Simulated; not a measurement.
**Structure optimisation: manganese, simple cubic**

Level of theory: DFT, RPBE, plane waves (420 eV) with PAW, scalar-relativistic. (PAW data from PBE, frozen cores regenerated.)

k-point mesh 13×13×13, Fermi-Dirac smearing 0.1 eV, no spin polarisation. Cell and atoms relax.

Starting structure:

```yaml
crystal:
  lattice:
    - [2.3324620846, 0.0, 0.0]
    - [0.0, 2.3324620846, 0.0]
    - [0.0, 0.0, 2.3324620846]
  atoms:
    - { symbol: Mn, position: [0.0, 0.0, 0.0] }
hamiltonian:
  xc: rpbe
  pseudopotentials:
    kind: paw
    paw:
      Mn: "pseudopotentials/Mn.paw"
basis:
  ecutwfc: 420
  fft_grid_basis: typed
kpoints:
  mp_grid: { grid: [13, 13, 13], shift: [0, 0, 0] }
magnetization:
  spin_polarized: false
scf:
  occupations: { method: fermi_dirac, width: 0.1 }
relax:
  max_steps: 60
  f_tol: 0.01
  cell: {}
```

What cell does the relaxation end in?

Pm-3m with a = 2.302 Å; 12.21 Å³ per atom against 12.69 at the start (-3.8 %).

How much energy does the relaxation gain?

10.9 meV per atom.

Spin polarisation is off here; a magnetic state may lie lower.

Cost: the RPBE relaxation behind this took 2 s on 2 threads of Arm Neoverse V2. The host was shared, so the time is rough. The program was a development build.
